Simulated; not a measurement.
Theory: DFT PBE, scalar-relativistic, plane waves, PAW, and for the lanthanide a 4f-in-core norm-conserving potential. Settings: cutoff 660 eV, Γ-centred meshes spaced at most about 0.3 Å⁻¹, and about 0.25 Å⁻¹ or finer for metals (2π included), Gaussian smearing. No spin polarisation.

Temperature and zero-point effects are left out.

Two relaxed structures of PrAl₃Mo₂:

A.

```cif
data_structure
_symmetry_space_group_name_H-M 'P4/mmm'
_symmetry_Int_Tables_number 123
_cell_length_a 3.3743
_cell_length_b 3.3743
_cell_length_c 9.9569
_cell_angle_alpha 90.000
_cell_angle_beta 90.000
_cell_angle_gamma 90.000
_cell_volume 113.37
loop_
_atom_site_label
_atom_site_type_symbol
_atom_site_symmetry_multiplicity
_atom_site_Wyckoff_symbol
_atom_site_fract_x
_atom_site_fract_y
_atom_site_fract_z
_atom_site_occupancy
Pr1 Pr 1 a 0.00000 0.00000 0.00000 1
Al1 Al 2 h 0.50000 0.50000 0.23149 1
Al2 Al 1 d 0.50000 0.50000 0.50000 1
Mo1 Mo 2 g 0.00000 0.00000 0.37467 1
```

B.

```cif
data_structure
_symmetry_space_group_name_H-M 'P6/mmm'
_symmetry_Int_Tables_number 191
_cell_length_a 5.5336
_cell_length_b 5.5336
_cell_length_c 4.3391
_cell_angle_alpha 90.000
_cell_angle_beta 90.000
_cell_angle_gamma 120.000
_cell_volume 115.07
loop_
_atom_site_label
_atom_site_type_symbol
_atom_site_symmetry_multiplicity
_atom_site_Wyckoff_symbol
_atom_site_fract_x
_atom_site_fract_y
_atom_site_fract_z
_atom_site_occupancy
Pr1 Pr 1 a 0.00000 0.00000 0.00000 1
Al1 Al 3 g 0.50000 0.50000 0.50000 1
Mo1 Mo 2 c 0.66667 0.33333 0.00000 1
```

**Question.** Which would you expect to be lower, and how large is the difference?

**Answer.** A is lower, by 8 meV/atom. A has space group P4/mmm (No. 123), 18.9 Å³/atom and no gap on its mesh; B has space group P6/mmm (No. 191), 19.2 Å³/atom and no gap. Counting all near atoms (those within 1.25 times the shortest distance at each site; a plus sign parts nearer from farther groups; a slash parts the counts of unlike sites), A has Pr 12+2, Al 5+4/10, Mo 9 and B has Pr 6+12, Al 8, Mo 6+6. In A, around Pr lie 8 Al at 3.32 Å, 4 Pr at 3.37 Å and 2 Mo at 3.73 Å; around Al on a site of symmetry 4mm lie 1 Al at 2.67 Å, 4 Mo at 2.78 Å, 4 Pr at 3.32 Å and 4 Al at 3.37 Å; Mo is surrounded by 1 Mo at 2.50 Å, 8 Al at 2.69–2.78 Å, 4 Mo at 3.37 Å and 1 Pr at 3.73 Å; 1 more site not described. In B, Pr is surrounded by 6 Mo at 3.19 Å, 12 Al at 3.52 Å and 2 Pr at 4.34 Å; Al has 4 Mo at 2.69 Å, 4 Al at 2.77 Å and 4 Pr at 3.52 Å; Mo is surrounded by 6 Al at 2.69 Å, 3 Pr at 3.19 Å and 3 Mo at 3.19 Å. Both come from invented guesses. Shaken at random and relaxed again, A came back.

For metals, differences of a few meV/atom aren't resolved. Cells without such a test can be saddle points.

The lanthanide is trivalent by construction, without f bands, f moments or other valences.
